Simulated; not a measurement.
NaFeO2-type NaAcO2

Computed with an electronic-structure code (plane waves, PAW, 600 eV cutoff): PBE, scalar-relativistic, no spin polarisation, Γ-centred 8×8×8 mesh, 0.05 eV Gaussian smearing; PAW files: the program's generated set soft_2.

```yaml
crystal:
  lattice:
    - [1.90999, 1.10274, 5.69527]
    - [-1.90999, 1.10274, 5.69527]
    - [0.00000, -2.20547, 5.69527]
  atoms:
    - { symbol: Na, position: [0.50000, 0.50000, 0.50000] }
    - { symbol: Ac, position: [0.00000, 0.00000, 0.00000] }
    - { symbol: O, position: [0.26005, 0.26005, 0.26005] }
    - { symbol: O, position: [0.73995, 0.73995, 0.73995] }
```

The cell came from substitution into a structure type; whether the compound takes it is for experiment to say.

Cell and atoms are those of this level's equilibrium.

The cell has space group R-3m (read at 0.01 Å). In it the stress is 0.12, 0.12, 0.09, 0.00, 0.00, 0.00 GPa and the largest force component 0.004 eV/Å. Each change below starts from this cell, without further relaxation. Stress is in GPa, positive in compression, in the order xx, yy, zz, yz, xz, xy; energies are counted from the cell above.

What happens when atom 2 (Ac) is moved by 0.05 Å along x?

The energy changes by 5.7 meV per cell, and the force on it along the shift is -0.230 eV/Å (−F/u = 4.60 eV/Å²). Stress: 0.22, 0.17, 0.16, 0.04, 0.00, 0.00.
```tsv
atom	Fx (eV/Å)	Fy	Fz
Na1	0.024	0.000	0.000
Ac2	-0.230	0.000	0.000
O3	0.103	-0.008	-0.008
O4	0.103	0.008	0.008
```
In a harmonic crystal the energy would rise by −½F·u = ½ × 4.60 × 0.05² eV = 5.8 meV, which matches.

What happens when atom 3 (O) is moved by 0.20 Å along y?

The energy changes by 55.4 meV per cell, and the force on it along the shift is -0.521 eV/Å (−F/u = 2.61 eV/Å²). Stress: 1.96, -0.68, 0.73, 1.77, 0.00, 0.00. The gap on the mesh goes from 2.84 eV to 2.74 eV.
```
atom  Fx (eV/Å)      Fy      Fz
 Na1      0.000   0.000  -0.028
 Ac2      0.000   0.298   0.160
  O3      0.000  -0.521  -0.146
  O4      0.000   0.223   0.014
```
In a harmonic crystal the energy would rise by −½F·u = ½ × 2.61 × 0.20² eV = 52.1 meV, close to the run's value; the rest is anharmonic or numerical.

What stress follows from an engineering strain of -1 % in xy, atoms carried along?

0.13, 0.13, 0.09, 0.00, -0.02, 0.57 GPa; the energy changes by 1.3 meV per cell. The gap on the mesh goes from 2.84 eV to 2.82 eV.
```tsv
atom	Fx (eV/Å)	Fy	Fz
Na1	0.000	0.000	0.000
Ac2	0.000	0.000	0.000
O3	-0.033	0.000	0.003
O4	0.033	0.000	-0.003
```
The change of the stress over the strain gives a clamped-atom stiffness of about 57 GPa for this component.
In a harmonic crystal the energy would rise by V(½Cε² − σ₀ε), with σ₀ the stress of the unstrained cell, = 1.3 meV, which matches.

What stress follows from an engineering strain of -1 % in zz, atoms carried along?

0.64, 0.64, 0.94, 0.00, 0.00, 0.00 GPa; the energy changes by 2.3 meV per cell. The gap on the mesh goes from 2.84 eV to 2.87 eV.
```
atom  Fx (eV/Å)     Fy      Fz
 Na1      0.000  0.000   0.000
 Ac2      0.000  0.000   0.000
  O3      0.000  0.000  -0.065
  O4      0.000  0.000   0.065
```
The change of the stress over the strain gives a clamped-atom stiffness of about 85 GPa for this component, a secant value that lies under the elastic constant in tension and over it in compression, by several per cent for each per cent of strain.
In a harmonic crystal the energy would rise by V(½Cε² − σ₀ε), with σ₀ the stress of the unstrained cell, = 2.3 meV, which matches.

All atoms and the cell are disturbed at random:
```xyz
4
Lattice="1.9719 1.1683 5.6565 -1.8531 1.1763 5.6151 0.0664 -2.1280 5.5939" Properties=species:S:1:pos:R:3 pbc="T T T"
Na    0.1429    0.1424    8.4281
Ac    0.0039   -0.0270   -0.0030
O     0.0004    0.0671    4.3532
O     0.1305    0.1424   12.5200
```
Give the energy change, the stress and the forces.

27.4 meV per cell; stress 0.05, -0.17, 0.32, -0.74, -1.38, 0.02 GPa. The gap on the mesh goes from 2.84 eV to 2.86 eV.
```
atom  Fx (eV/Å)      Fy      Fz
 Na1     -0.027  -0.035   0.015
 Ac2     -0.097   0.139   0.041
  O3      0.228   0.002   0.187
  O4     -0.104  -0.105  -0.243
```

All atoms and the cell are disturbed at random:
```xyz
4
Lattice="1.8762 1.1647 5.6647 -1.8952 1.1335 5.6771 -0.0365 -2.1765 5.6474" Properties=species:S:1:pos:R:3 pbc="T T T"
Na   -0.0194    0.1082    8.4537
Ac   -0.0184   -0.1401    0.0553
O     0.0030    0.0333    4.4139
O    -0.0483    0.1811   12.5609
```
Give the energy change, the stress and the forces.

175.6 meV per cell; stress 2.01, 3.80, 2.25, -3.01, 0.58, -0.65 GPa. The gap on the mesh goes from 2.84 eV to 2.72 eV.
```
atom  Fx (eV/Å)      Fy      Fz
 Na1     -0.008  -0.094   0.388
 Ac2      0.111   1.256  -1.112
  O3     -0.092  -0.092   0.014
  O4     -0.011  -1.070   0.710
```

Kohn–Sham gaps of semilocal functionals lie under measured ones, often by a third or more. These numbers lack spin–orbit coupling.

Cost: 7 timed runs behind this (PBE single point; inputs of 4 atoms) needed 3.7 to 24 s of wall time each (median 14 s), on 2 threads (processor not recorded). The program was a development build.
